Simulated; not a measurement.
Zincblende CsH, relaxed with r2SCAN: it is cubic, F-43m (No. 216); a = 6.990 Å in the conventional setting, 42.70 Å³ an atom. Cs is surrounded by 4 H at 3.03 Å; H is surrounded by 4 Cs at 3.03 Å. One-shot G0W0@PBE on a 4×4×4 mesh (contour deformation, no spin-orbit coupling), from a PBE gap of 2.871 eV over the mesh points (the G0W0 gap is indirect on the mesh); the number N of bands summed and the screening cutoff rise together. (Calculated; spin-unpolarised; the phase may be known or hypothetical.)

| N | cutoff (eV) | 1000/N | G0W0 gap (eV) |
| --- | --- | --- | --- |
| 143 | 80 | 6.993 | 4.761 |
| 326 | 140 | 3.067 | 4.848 |

**Lay a straight line in 1000/N through these rows.** The slope is -0.0222 eV per unit of 1000/N and the intercept 4.916 eV.

**Predict the gap at N = 595 (210 eV).** 4.916 + (-0.0222) × 1.681 = 4.879 eV; the run gives 4.884 eV, +0.005 eV from the line.

**With that run's result added, what limit do the last two rows suggest?** Their slope is (4.884 − 4.848)/(1.681 − 3.067) = -0.0260, which meets 1/N = 0 at 4.93 eV, against 4.916 eV from the first line. The slope steepens, so 1/N isn't yet asymptotic and the true limit probably lies higher still; the k mesh isn't extrapolated.

Spin-orbit coupling is left out.

Cost: 3 timed runs behind this (inputs of 2 atoms) took 17 s to 8.8 min of wall time each, on 2 threads of Arm Neoverse V1. Launch command: `dft run input.yaml --threads 2 --pin off --max-ram 3686MiB --backend cpu --events-out ev --progress --plain --runs-dir out`. The hosts were shared, so the times are rough. The program was a development build.
